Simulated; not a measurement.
**LiBr (rocksalt type): a single-point run**

The task is a single-point run on LiBr (rocksalt type). The structure is shown as the input types it.

Computed with an electronic-structure code (DFT, PBE, norm-conserving pseudopotentials, the program's default files, scalar-relativistic, unless a step's input says otherwise).

### Step 1. The system as given

It takes space group Fm-3m (No. 225, cubic). Conventional cell: a = 4.892 Å, b = 4.892 Å, c = 4.892 Å, α = 90.00°, β = 90.00°, γ = 90.00°. Around Li (site symmetry m-3m) lie 6 Br at 2.45 Å. Br (site symmetry m-3m) has 6 Li at 2.45 Å in its first shell of neighbours.

As a file:

```cif
data_structure
_symmetry_space_group_name_H-M 'P 1'
_symmetry_Int_Tables_number 1
_cell_length_a 3.4592
_cell_length_b 3.4592
_cell_length_c 3.4592
_cell_angle_alpha 60.000
_cell_angle_beta 60.000
_cell_angle_gamma 60.000
_cell_volume 29.27
loop_
_atom_site_label
_atom_site_type_symbol
_atom_site_fract_x
_atom_site_fract_y
_atom_site_fract_z
_atom_site_occupancy
Li1 Li 0.00000 0.00000 0.00000 1
Br1 Br 0.50000 0.50000 0.50000 1
```

### Step 2. Running it

Input file input.yaml:

```yaml
crystal:
  lattice:
    - [0.0, 2.4459908468, 2.4459908468]
    - [2.4459908468, 0.0, 2.4459908468]
    - [2.4459908468, 2.4459908468, 0.0]
  atoms:
    - { symbol: Li, position: [0.0, 0.0, 0.0] }
    - { symbol: Br, position: [0.5, 0.5, 0.5] }
kpoints:
  mp_grid: { grid: [13, 13, 13] }
scf:
  occupationss: { method: fermi_dirac, width: 0.05 }
  max_iter: 60
hamiltonian:
  xc: pbe
  pseudopotentials: { kind: nc }
output:
  forces: true
  stress: true
  eigenvalues: true
```

The run is started by

```bash
$ dft run input.yaml --threads 1 --pin off --max-ram 2048MiB --backend cpu --events-out ev --progress --plain --runs-dir out
```

What it wrote:

```text
Error: YAML parse error: error: line 12 column 3: unknown field `occupationss`, expected one of max_iter, algorithm, n_extra_bands, self_checks, convergence, lower_state_search, omitted_lower_state_checks, lower_solution_reach, mixing, occupations, eigensolver, initial_density, exx
  --> <input>:12:3
   |
10 |   mp_grid: { grid: [13, 13, 13] }
11 | scf:
12 |   occupationss: { method: fermi_dirac, width: 0.05 }
   |   ^ unknown field `occupationss`, expected one of max_iter, algorithm, n_extra_bands, self_checks, convergence, lower_state_search, omitted_lower_state_checks, lower_solution_reach, mixing, occupations, eigensolver, initial_density, exx
13 |   max_iter: 60
14 | hamiltonian:
   |
```

Wall time 0.02 s (1 thread of Arm Neoverse V2, shared host); peak memory 0.021 GiB.

### Step 3. Reading the log

The run ended at the input check. The line that matters: «line 12 column 3: unknown field `occupationss`, expected one of max_iter, algorithm, n_extra_bands, self_checks, convergence, ...»

A key is misspelt, and the program accepts no key that it doesn't know.

What to do: spell the key as the program lists it.

### Step 4. What came out

| quantity | value |
| --- | --- |
| ending | refused |
| cause | a misspelt key |

**Reading.** No usable result came of this run.
